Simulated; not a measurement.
# VAs (Pm-3m): a series of runs

The runs below take VAs through single point, with PBE.

Everything below comes from runs of the program. Logs are shortened: lines on timing, memory, paths and dates and some standing lists are left out, and cuts for length are marked.

## 1. Starting point

It takes space group Pm-3m (No. 221, cubic). Conventional cell: a = 3.068 Å, b = 3.068 Å, c = 3.068 Å, α = 90.00°, β = 90.00°, γ = 90.00°. V (site symmetry m-3m) is surrounded by 8 As at 2.66 Å. Around As (site symmetry m-3m) lie 8 V at 2.66 Å.

The cell was built by a generator and needn't be a form met in nature.

## 2. Single point, PBE, collinear spin, random start

Contents of input.yaml:

```yaml
crystal:
  lattice:
    - [3.06811, 0.0, 0.0]
    - [0.0, 3.06811, 0.0]
    - [0.0, 0.0, 3.06811]
  atoms:
    - { symbol: V, position: [0.0, 0.0, 0.0], spin: 0.15 }
    - { symbol: As, position: [0.5, 0.5, 0.5] }
hamiltonian:
  xc: pbe
  pseudopotentials: { kind: paw }
magnetization:
  spin_polarized: true
kpoints:
  mp_grid: { grid: [9, 9, 9] }
scf:
  occupations: { method: fermi_dirac, width: 0.05 }
output:
  forces: true
  stress: true
  eigenvalues: true
  write_density: true
  write_potential: true
  elf: true
  volumetric_format: npy
```

Potentials or basis: built-in PAW.

Run with:

```
$ dft run input.yaml --threads 2 --pin off --max-ram 5632MiB --backend cpu --events-out ev --progress --plain --runs-dir out
```

The log of the run:

```text
Warning: RAYON_NUM_THREADS=2 ignored (pool sized by the plan → 2); use --threads N
Engine: dft, aarch64-unknown-linux-gnu
Pseudopotentials: kind: paw
Pseudopotential: V, paw, valence charge 13, recommended cutoff 420 eV (normal), V.paw
Pseudopotential: As, paw, valence charge 15, recommended cutoff 420 eV (normal), As.paw
Functional definition: PBE
  parameter kappa = 0.804
  parameter beta = 0.06672455060314922
  exchange = pbe_x(kappa = kappa, mu = beta*pi^2/3)
  correlation = pbe_c(beta = beta)
Crystal: 2 atoms, lattice volume = 28.881 Å³
Basis set: ecut = 420 eV, 587 PW (Γ), exchange–correlation on 48×48×48 points (8 copies of the dense FFT grid, shifted against one another)
Bands: 19, of which v1, the nominal top of the filled ones, is band 14 counted from 1 (13 counted from 0)
Symmetry: 48 space group operations
Space group: Pm-3m (ITA 221), of the structure as read, at distance tolerance 3.1e-5 Å
Magnetic group: BNS 221.92 (UNI 1594), of the structure as read, at distance tolerance 3.1e-5 Å
k-points: 35 of 729
Non-local potential: V, projectors of the file, l = 0: 3, l = 1: 2, l = 2: 3, l = 3: 1
Non-local potential: As, projectors of the file, l = 0: 2, l = 1: 2, l = 2: 3, l = 3: 1
PAW form: soft (Blöchl's): semilocal exchange-correlation on the pseudo side does not see the compensation charge
PAW one-centre angular grid: V, 590 points (default); XC on 64 Gauss nodes
PAW one-centre angular grid: As, 590 points (default); XC on 64 Gauss nodes
Initial density: superposition of atomic densities (chi_scale 0.1, normalization cell)
Starting moments: Σ|m| = 0.15 μB on 1 of 2 sites
Initial wavefunctions: pseudopotential atomic-orbital guess
Functional: x = pbe(κ = 0.804, μ = 0.2195149727645171), c = pbe(β = 0.06672455060314922)
SCF iter   1: F=—  HF=-7769.157370 eV  |F-HF|=—  |Δ(HF+E_count)|=         —  Δρ=3.57e-2 (↑3.57e-2 ↓2.49e-2)  dr2=1.08e0  dr2_m=1.01e-2  M=0.027 μB ∫|m|=0.033 μB  β_m=0.30  ethr=3.10e-3  ⟨swp⟩=4.2  Hψ=5243  notcnv=0
Mixer restart at iter 1: flushing history
preconditioner: auto → none  [metal: Δε(μ)=0.025 eV  Ē_g=7.954 eV  σ=0.050 eV  W_gap=0.12  n_scr=6 (ndim 8)  ℏωp=21.8 eV  f_vac=0.000  D(μ)=1.68/eV (n_scr^D=18)  sad-step TF]
SCF iter   2: F=—  HF=-7768.654733 eV  |F-HF|=—  |Δ(HF+E_count)|=   5.03e-1  Δρ=1.59e-2 (↑1.59e-2 ↓1.07e-2)  dr2=1.78e-1  dr2_m=4.05e-3  M=0.035 μB ∫|m|=0.041 μB  β_m=0.38  ethr=3.10e-3  ⟨swp⟩=2.0  Hψ=2191  notcnv=0
SCF iter   3: F=—  HF=-7768.690754 eV  |F-HF|=—  |Δ(HF+E_count)|=   3.60e-2  Δρ=7.86e-3 (↑6.08e-3 ↓7.86e-3)  dr2=4.36e-2  dr2_m=4.74e-4  M=0.044 μB ∫|m|=0.052 μB  β_m=0.69  ethr=6.36e-4  ⟨swp⟩=2.1  Hψ=1909  notcnv=0  defer=1
SCF iter   4: F=—  HF=-7768.905133 eV  |F-HF|=—  |Δ(HF+E_count)|=   2.14e-1  Δρ=4.73e-3 (↑3.94e-3 ↓4.73e-3)  dr2=2.53e-2  dr2_m=5.42e-5  M=0.045 μB ∫|m|=0.053 μB  β_m=0.85  ethr=1.56e-4  ⟨swp⟩=2.7  Hψ=2539  notcnv=0
SCF iter   5: F=—  HF=-7768.945039 eV  |F-HF|=—  |Δ(HF+E_count)|=   3.99e-2  Δρ=1.12e-3 (↑5.78e-4 ↓1.12e-3)  dr2=6.08e-4  dr2_m=3.33e-5  M=0.039 μB ∫|m|=0.047 μB  β_m=0.73  ethr=9.04e-5  ⟨swp⟩=2.7  Hψ=2909  notcnv=0
SCF iter   6: F=—  HF=-7768.945497 eV  |F-HF|=—  |Δ(HF+E_count)|=   4.58e-4  Δρ=7.46e-4 (↑1.67e-4 ↓7.46e-4)  dr2=1.96e-4  dr2_m=4.52e-5  M=0.034 μB ∫|m|=0.041 μB  β_m=0.86  ethr=2.17e-6  ⟨swp⟩=2.0  Hψ=2470  notcnv=0
SCF iter   7: F=—  HF=-7768.945502 eV  |F-HF|=—  |Δ(HF+E_count)|=   4.85e-6  Δρ=9.76e-4 (↑9.76e-4 ↓5.39e-4)  dr2=9.21e-4  dr2_m=1.47e-5  M=0.023 μB ∫|m|=0.028 μB  β_m=0.85  ethr=7.02e-7  ⟨swp⟩=2.2  Hψ=2621  notcnv=0  recentre
SCF iter   8: F=—  HF=-7768.945735 eV  |F-HF|=—  |Δ(HF+E_count)|=   2.33e-4  Δρ=2.73e-4 (↑2.73e-4 ↓8.59e-5)  dr2=1.65e-5  dr2_m=7.81e-6  M=0.018 μB ∫|m|=0.022 μB  β_m=0.93  ethr=7.02e-7  ⟨swp⟩=2.0  Hψ=2298  notcnv=0
SCF iter   9: F=—  HF=-7768.945737 eV  |F-HF|=—  |Δ(HF+E_count)|=   2.38e-6  Δρ=2.39e-4 (↑2.39e-4 ↓4.71e-5)  dr2=2.66e-5  dr2_m=3.28e-6  M=0.010 μB ∫|m|=0.012 μB  β_m=0.93  ethr=5.88e-8  ⟨swp⟩=2.0  Hψ=1615  notcnv=0
SCF iter  10: F=—  HF=-7768.945733 eV  |F-HF|=—  |Δ(HF+E_count)|=   4.21e-6  Δρ=6.66e-5 (↑6.66e-5 ↓2.02e-5)  dr2=2.77e-6  dr2_m=1.72e-7  M=0.003 μB ∫|m|=0.004 μB  β_m=0.96  ethr=5.88e-8  ⟨swp⟩=1.5  Hψ=1501  notcnv=0
SCF iter  11: F=—  HF=-7768.945732 eV  |F-HF|=—  |Δ(HF+E_count)|=   4.66e-7  Δρ=1.38e-5 (↑1.38e-5 ↓1.29e-5)  dr2=2.79e-10  dr2_m=4.72e-8  M=0.001 μB ∫|m|=0.001 μB  β_m=0.94  ethr=9.91e-9  ⟨swp⟩=1.9  Hψ=1532  notcnv=0
SCF iter  12: F=—  HF=-7768.945732 eV  |F-HF|=—  |Δ(HF+E_count)|=   1.52e-8  Δρ=3.12e-6 (↑3.12e-6 ↓6.07e-7)  dr2=4.18e-9  dr2_m=6.51e-10  M=0.000 μB ∫|m|=0.000 μB  β_m=0.96  ethr=1.00e-12  ⟨swp⟩=3.0  Hψ=2727  notcnv=0
SCF iter  13: F=—  HF=-7768.945732 eV  |F-HF|=—  |Δ(HF+E_count)|=  1.58e-10  Δρ=5.18e-7 (↑3.98e-7 ↓5.18e-7)  dr2=9.24e-12  dr2_m=5.52e-11  M=0.000 μB ∫|m|=0.000 μB  β_m=0.94  ethr=1.00e-12  ⟨swp⟩=2.5  Hψ=2410  notcnv=0
SCF iter  14: F=-7768.945732 eV  HF=-7768.945732 eV  |F-HF|=3.00e-11  |Δ(HF+E_count)|=  1.64e-11  Δρ=1.39e-7 (↑1.39e-7 ↓1.39e-7)  dr2=3.18e-11  dr2_m=2.50e-15  M=-0.000 μB ∫|m|=0.000 μB  ethr=1.00e-12  ⟨swp⟩=3.2  Hψ=5217  notcnv=0
SCF 1 converged in 14 iterations: F = -7768.945732 eV  dr2 = 3.18e-11
[... 30 lines left out ...]
iter 25 did not close the SCF: its close was put off for a magnetic moment that had not settled (scf_convergence_deferred on its scf_iter line)
SCF iter  25: F=-7768.945732 eV  HF=-7768.945732 eV  |F-HF|=2.16e-9  |Δ(HF+E_count)|=   2.79e-6  Δρ=1.72e-5 (↑1.39e-5 ↓1.72e-5)  dr2=2.80e-8  dr2_m=6.14e-8  M=0.005 μB ∫|m|=0.006 μB  β_m=0.84  ethr=3.57e-10  ⟨swp⟩=1.0  Hψ=4046  notcnv=0
iter 26 did not close the SCF: its close was put off for a magnetic moment that had not settled (scf_convergence_deferred on its scf_iter line)
SCF iter  26: F=-7768.945732 eV  HF=-7768.945732 eV  |F-HF|=5.77e-10  |Δ(HF+E_count)|=   3.04e-7  Δρ=5.11e-6 (↑3.37e-6 ↓5.11e-6)  dr2=1.32e-9  dr2_m=4.71e-9  M=0.001 μB ∫|m|=0.002 μB  β_m=0.92  ethr=9.98e-11  ⟨swp⟩=1.0  Hψ=4119  notcnv=0
iter 27 did not close the SCF: its close was put off for a magnetic moment that had not settled (scf_convergence_deferred on its scf_iter line)
SCF iter  27: F=-7768.945732 eV  HF=-7768.945732 eV  |F-HF|=1.46e-11  |Δ(HF+E_count)|=   2.74e-8  Δρ=1.60e-6 (↑9.79e-7 ↓1.60e-6)  dr2=1.88e-10  dr2_m=4.36e-10  M=0.000 μB ∫|m|=0.000 μB  β_m=0.93  ethr=4.72e-12  ⟨swp⟩=1.0  Hψ=4214  notcnv=0
SCF iter  28: F=-7768.945732 eV  HF=-7768.945732 eV  |F-HF|=0.00e0  |Δ(HF+E_count)|=   2.70e-9  Δρ=1.12e-7 (↑1.01e-7 ↓1.12e-7)  dr2=7.05e-14  dr2_m=2.98e-12  M=0.000 μB ∫|m|=0.000 μB  ethr=1.00e-12  ⟨swp⟩=1.0  Hψ=4175  notcnv=0
SCF 2 converged in 28 iterations: F = -7768.945732 eV  dr2 = 7.05e-14
WARN: the starting moments were not kept: the SCF closed with an absolute magnetisation of 4.7e-7 μB, where they sum to 0.15 μB in size (1 site). That is at most 0.1 of that sum. Measured as dr2_m measures the in/out step, that magnetisation stands 1.1e-13 eV from none, at or under the dr2_threshold of 1.0e-7 eV: it is no larger than a step whose dr2_m would equal this threshold. The system may hold no moment; this SCF shows only that its start led to no more than that. To try another start: raise the starting moments (crystal.atoms[].spin, magnetization.per_species, magnetization.initial_magnetization, or on a non-collinear deck that types none of these the spinor_matrix: blocks that start its atoms; where the total moment is fixed, keep their sum and leave initial_magnetization as it is; typed ones take the place of any that the run laid by itself, positive ones on a crystal's lanthanoids without a Hubbard term where scf.initial_density.shell_occupations: [] is typed) or, if the notice of its spin-set hold's release reads "site moments contracting" or "site moments show no strong build", lengthen the hold (scf.mixing.spin_hold: { on: { confirm: 4 } }). Each may lead to a state that holds a moment. A second SCF, from the converged charge density, with the starting moments and any scf.initial_density.shell_occupations laid on it anew, would have followed, and was not run: the deck does not ask for one (magnetization.retry_lost_moments is false, the default). To let it run, set magnetization.retry_lost_moments: true and run the deck again, where that key's refused combinations let it; where memory then withholds it, that run's warning says so.
SCF converged after 14 iterations
Magnetization: -0.0000 μB (14.0000 up, 14.0000 down)
Absolute magnetization: 0.0000 μB (∫|ρ↑−ρ↓|, with the PAW one-centre terms)
Spin contamination: 0.0000 ħ² per cell (⟨S²⟩ above its minimum at these occupations)
Per-site moments (μB) at R_I (Å): [(-3.6012784302079905e-7, 1.096037745662093), (4.762675648986059e-8, 1.096037745662093)]
Free energy (F): -7768.945732 eV
Harris-Foulkes:  -7768.945732 eV  (|F-HF|=3.00e-11)
Internal energy: -7768.925445 eV  (E = F + TS)
E sigma→0 (E₀):  -7768.935589 eV
Entropy (-TS):   -0.020287 eV (-10.144 meV/atom)
Fermi energy:    16.762159 eV
--- Per-component energies (eV) ---
  E_band       = -292.239802
  E_kinetic    = 442.070329
  E_local      = -2152.735047  (includes V_loc(G=0)·N_el)
  E_nonlocal   = -714.331689
  E_hartree    = 1173.657788
  E_xc         = -210.889761
  E_vxc        = -246.377166  (∫ρ·V_xc dr)
  E_paw        = -2949.442180  (= ΣΔE_a)
  E_vpaw       = 31.817806  (= ΣTr[D̂ρ^β])
  E_aug_tail   = 0.000264  (compensation charges beyond the density's cutoff)
  E_ewald      = -3357.255149
  E_smearing   = -0.020287  (= −TS)
  E_closure    = 0.000000  (closes the sum)
  Σ components = -7768.945732   (vs F -7768.945732, Δ=0.00e0)
--- Forces (eV/Å), atoms counted from 1 ---
  atom   1  V     -0.00000000     0.00000000    -0.00000000
  atom   2  As     0.00000000    -0.00000000    -0.00000000
  max |Σ_I F_I| component: 3.75e-30 eV/Å
--- Stress (GPa, compression-positive) ---
        0.030588       0.000000       0.000000
        0.000000       0.030588       0.000000
        0.000000       0.000000       0.030588
  P = ⅓ Tr σ = 0.0306 GPa (0.306 kbar)
--- Band table (eV; the first three rows and the last of 70) ---
  k-point 0 ↑: bands = ["-47.5892", "-21.3932", "-21.3932", "-21.3932", "-19.0173", "-19.0173", "-18.9967", "-18.9967", "-18.9967", "2.4084", "14.7008", "14.7008", "17.4809", "17.4809", "17.4809", "17.6652", "17.6652", "17.6652", "23.1569"]
  k-point 1 ↑: bands = ["-47.5877", "-21.4105", "-21.3924", "-21.3924", "-19.0171", "-19.0137", "-18.9967", "-18.9967", "-18.9966", "2.5887", "14.1539", "14.7769", "16.6717", "16.6717", "17.1559", "17.6811", "18.6267", "18.6267", "23.7863"]
  k-point 2 ↑: bands = ["-47.5840", "-21.4542", "-21.3904", "-21.3904", "-19.0167", "-19.0047", "-18.9964", "-18.9964", "-18.9963", "3.1067", "12.5224", "14.9804", "15.9559", "15.9559", "17.3023", "17.7218", "19.8033", "19.8033", "24.3124"]
  k-point 34 ↓: bands = ["-47.5544", "-21.5061", "-21.5061", "-21.5052", "-18.9995", "-18.9976", "-18.9976", "-18.9740", "-18.9740", "7.9961", "11.3268", "11.3268", "11.8627", "18.1306", "18.1306", "18.5286", "19.7716", "19.7716", "21.4689"]
```

Wall time 5.1 s (2 threads of Arm Neoverse V2, shared host); peak memory 0.33 GiB.

What came out:

```
Free energy            : -7768.9457 eV
Pressure               : 0.0 GPa
Band gap on the k mesh : none (metal or under the smearing width)
Net moment             : 0.00 μB per cell
Absolute moment        : 0.00 μB per cell
```

Caveat: the starting moments weren't kept.

(Continued in part 2 of 2.)
